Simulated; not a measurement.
## How well defined is a computed U? KEuS2 by linear response

```cif
data_structure
_symmetry_space_group_name_H-M 'R-3m:H'
_symmetry_Int_Tables_number 166
_cell_length_a 4.1378
_cell_length_b 4.1378
_cell_length_c 21.4041
_cell_angle_alpha 90.000
_cell_angle_beta 90.000
_cell_angle_gamma 120.000
_cell_volume 317.38
loop_
_atom_site_label
_atom_site_type_symbol
_atom_site_symmetry_multiplicity
_atom_site_Wyckoff_symbol
_atom_site_fract_x
_atom_site_fract_y
_atom_site_fract_z
_atom_site_occupancy
K1 K 3 b 0.66667 0.33333 0.83333 1
Eu1 Eu 3 a 0.00000 0.00000 0.00000 1
S1 S 6 c 0.33333 0.66667 0.93126 1
```

Plane waves and PAW, scalar-relativistic (no spin–orbit coupling), 8×8×8 k-mesh, space group R-3m; spin: collinear, parallel start. U acts on the Eu 4f shell and is computed by perturbation theory on the q mesh given, once or until it repeats.

(1) Which U does each protocol give?

Results:

(1) 
```json
{"functional": "PBE", "mode": "one shot", "start": "U = 0", "q mesh": "2×2×2", "projectors": "all electron orthogonalised atomic", "cutoff (eV)": "420", "U (eV)": "Eu 4f: 6.90", "occupation in the last response cycle": "6.49", "gap with U": "0.21 eV", "largest moment with U (μB)": "6.12"}
{"functional": "PBE", "mode": "self-consistent", "start": "Eu 6 eV", "q mesh": "2×2×2", "projectors": "all electron orthogonalised atomic", "cutoff (eV)": "420", "U (eV)": "Eu 4f: 5.97", "occupation in the last response cycle": "6.27", "gap with U": "zero (metallic on this mesh)", "largest moment with U (μB)": "6.19"}
{"functional": "PBEsol", "mode": "one shot", "start": "Eu 6 eV", "q mesh": "2×2×2", "projectors": "all electron orthogonalised atomic", "cutoff (eV)": "420", "U (eV)": "Eu 4f: 6.31", "occupation in the last response cycle": "6.31", "gap with U": "zero (metallic on this mesh)", "largest moment with U (μB)": "6.20"}
```

U is the difference of the inverse responses of the shell's occupation to a shift of its level, χ0⁻¹ − χ⁻¹. For the run that gives 6.90 eV: 1/(-1.907) − 1/(-0.1342) = -0.52 + 7.45 = 6.93 eV (rounding, and the run's inverting the responses of all sites together, shift the last digit). χ0 is the response at fixed potentials; the self-consistent χ is smaller in size, because the electrons' repulsion opposes the change. The values for Eu 4f spread over 0.9 eV, so a U holds for its own protocol alone. Of 5 runs of this kind 2 are left out: 2 didn't converge.

Caveats: Eu is near f⁶ here, whose spin and orbital moments cancel in the real ion, so without spin–orbit coupling the moment is an artefact and gaps rest on a doubtful state; filled bands differ between k-points; only parallel moments were run, and the real order may differ; state of the open shells carried from another run; the cell was built on a prototype listed for this compound, which may not be its ambient form; the q mesh wasn't varied.

Run times: 6 timed runs behind this (inputs of 4 atoms) took 5.1 s to 4.9 min of wall time each (median 84 s), on 4 threads of Intel Xeon Platinum 8581C (Emerald Rapids). Of these: PBE+U single point (2 runs), 5.1 to 22 s each; PBE+U fixed-volume relaxation, 25 s. Launch command: `dft run input.yaml --threads 4 --pin off --max-ram 6144MiB --backend cpu --events-out ev --progress --plain --runs-dir out`. Each time covers all that its run computed. The hosts were shared, and the program was a development build.
